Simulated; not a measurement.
## EuN: changes ranked by their effect on the pressure

```xyz
2
Lattice="0.0000 2.6943 2.6943 2.6943 0.0000 2.6943 2.6943 2.6943 0.0000" Properties=species:S:1:pos:R:3 pbc="T T T"
Eu    0.0000    0.0000    0.0000
N     1.3471    1.3471    1.3471
```

Atom numbers follow the list: Eu1, N2.

The structure comes from a relaxation in the same program, started in the zincblende type, and has space group F-43m. Whether it is a known phase or the ground state wasn't checked.

Where the f shell is localised, expect the real compound to differ from this run without U.

Other magnetic orders may lie lower; this is the state that the run reached.

These are results of an electronic-structure code, DFT, PBE, all-electron LAPW, scalar-relativistic, not measurements.

The runs use a Γ-centred 12×12×12 k mesh, Fermi–Dirac smearing of 0.08 eV, basis error target 0.25 meV/atom, spin-polarised from start moments Eu1 7 μB.

Spin–orbit coupling is off unless a change turns it on.

In this reference run the pressure is 0.1 GPa (positive in compression). Each change below is made alone, on the same k mesh, with fractional coordinates held unless an atom is moved; x, y and z are the Cartesian axes.

Order the changes by the shift of the pressure, most negative first.
A. x and y strained by +2 %, z held
B. atom 2 (N) moved by (0.0566, 0.0566, 0.0000) Å
C. volume scaled by 0.97
D. volume scaled by 1.03

A (-3.1 GPa), D (-2.3 GPa), B (+0.2 GPa), C (+2.7 GPa).

Cost: 5 timed runs behind this (inputs of 2 atoms) needed 1.8 to 15 min of wall time each (median 1.9 min), on one thread (processor not recorded). Launch command: `dft run input.yaml --threads 1 --pin off --max-ram 3072MiB --backend cpu --events-out ev --progress --plain --runs-dir out`. The program was a development build.
